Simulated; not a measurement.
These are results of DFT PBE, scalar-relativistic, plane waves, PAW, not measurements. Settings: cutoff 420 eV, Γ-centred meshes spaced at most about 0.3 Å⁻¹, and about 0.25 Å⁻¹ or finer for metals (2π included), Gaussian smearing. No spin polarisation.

All energies are static (0 K, no zero-point motion).

Two relaxed structures of BRu₄:

1.

```
B Ru
1.0
     4.67276   -1.36850    0.00000
     4.67276    1.36850    0.00000
    -4.59589    0.00000    4.77591
B Ru
1 4
Direct
  0.00000 0.00000 0.50000
  0.24559 0.24559 0.32372
  0.42048 0.42048 0.14176
  0.57952 0.57952 0.85824
  0.75441 0.75441 0.67628
```

2.

```
B Ru
1.0
     2.76739    0.00000    0.00000
    -1.38370    2.39663    0.00000
     0.00000    0.00000    9.40621
B Ru
1 4
Direct
  0.00000 0.00000 0.00000
  0.66667 0.33333 0.84619
  0.33333 0.66667 0.15381
  0.66667 0.33333 0.39100
  0.33333 0.66667 0.60900
```

**Question.** Which form is favoured at zero pressure, and by what margin per atom?

**Answer.** Cell 1 is lower, by 129 meV/atom. Cell 1 has space group C2/m (No. 12), 12.2 Å³/atom and no gap on its mesh; cell 2 has space group P-3m1 (No. 164), 12.5 Å³/atom and no gap. Counting Ru atoms around B (those within 1.25 times the shortest such distance or 1.15 times the sum of covalent radii, 1.27 where that leaves under three), cell 1 has B 8 and cell 2 has B 6. Origin: cell 1, invented, then shaken at random and relaxed again; cell 2, invented. The lowest form computed isn't among them: it has space group P6_3/mmc (No. 194), 12.4 Å³/atom and lies 30 meV/atom below the best shown.

Cells relaxed within their symmetry can be saddle points. Some candidate types were left out of the draw beforehand, so a known form may be missing.
